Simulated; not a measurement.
Calculated ³⁹K NMR of the central transition for K₂AlH₂OF₅

Cell: a measured structure from the Crystallography Open Database (COD), ions relaxed with PBE at fixed cell.

```cif
data_K2AlH2OF5
_symmetry_space_group_name_H-M 'Cmcm'
_symmetry_Int_Tables_number 63
_cell_length_a 9.2000
_cell_length_b 8.1190
_cell_length_c 7.4860
_cell_angle_alpha 90.000
_cell_angle_beta 90.000
_cell_angle_gamma 90.000
loop_
_atom_site_label
_atom_site_type_symbol
_atom_site_symmetry_multiplicity
_atom_site_Wyckoff_symbol
_atom_site_fract_x
_atom_site_fract_y
_atom_site_fract_z
K K 8 g 0.2895 0.2102 0.2500
Al Al 4 a 0.0000 0.0000 0.0000
H H 8 f 0.5000 0.8847 0.1468
O O 4 c 0.5000 0.9597 0.2500
F13 F 8 e 0.1953 0.0000 0.0000
F17 F 8 f 0.5000 0.7233 0.9966
F21 F 4 c 0.5000 0.5015 0.2500
```

One atom of each set is listed; the run and its k-mesh use a cell of 22 atoms with edges of 6.14, 6.14, 7.49 Å.

All values are calculated (DFT, r2SCAN, plane waves and PAW, scalar-relativistic, 500 eV cutoff, Γ-centred 4×4×3 k-points, Fermi–Dirac smearing 0.02 eV), not measured.

³⁹K has I = 3/2 and Q = 60.30 mb (Pyykkö 2018); at 7.05 T its Larmor frequency is ν₀ = 14.0 MHz. Only the quadrupole interaction is simulated: positions count from each site's isotropic chemical shift, and J coupling is left out, as are shift anisotropy and dipolar coupling, which fast spinning averages.

Simulated pattern of one K site (fast magic-angle spinning, Gaussian broadening 0.1 kHz):

offset (kHz), height and a bar:
```
   -3.977          0 
   -3.803          5 #
   -3.629          9 ###
   -3.454          9 ###
   -3.280          9 ###
   -3.106         10 ###
   -2.932         18 #####
   -2.758         33 ##########
   -2.584         37 ###########
   -2.410         44 #############
   -2.235         62 ###################
   -2.061        100 ##############################
   -1.887         73 ######################
   -1.713         67 ####################
   -1.539         66 ####################
   -1.365         70 #####################
   -1.190         86 ##########################
   -1.016         93 ############################
   -0.842         68 ####################
   -0.668         57 #################
   -0.494         51 ###############
   -0.320         46 ##############
   -0.145         16 #####
    0.029          0
```

(1) Which |C_Q| and η does the pattern imply?

Answers

(1) The pattern spans 3.64 kHz before broadening and its centre of gravity is at -1.57 kHz, which fixes P_Q; the places of the horns and steps fix η. That gives P_Q = 0.939 MHz, |C_Q| = 0.911 MHz and η = 0.43. The sign of C_Q can't be read from the pattern.

The largest force is 0.5 eV/Å, so the atoms aren't at the calculated equilibrium and relaxing them would move these values. The entry's hydrogen positions were far off; the other atoms hardly move on relaxation.

Cost: a run of the calculation behind this (22 atoms in its input) took 38 s of wall time on one thread of Intel Xeon 6975P-C (Granite Rapids). The command was `dft run input.yaml --threads 1 --pin off --max-ram 2560MiB --backend cpu --events-out ev --progress --plain --runs-dir out`. The host was shared with other jobs. The program was a development build.
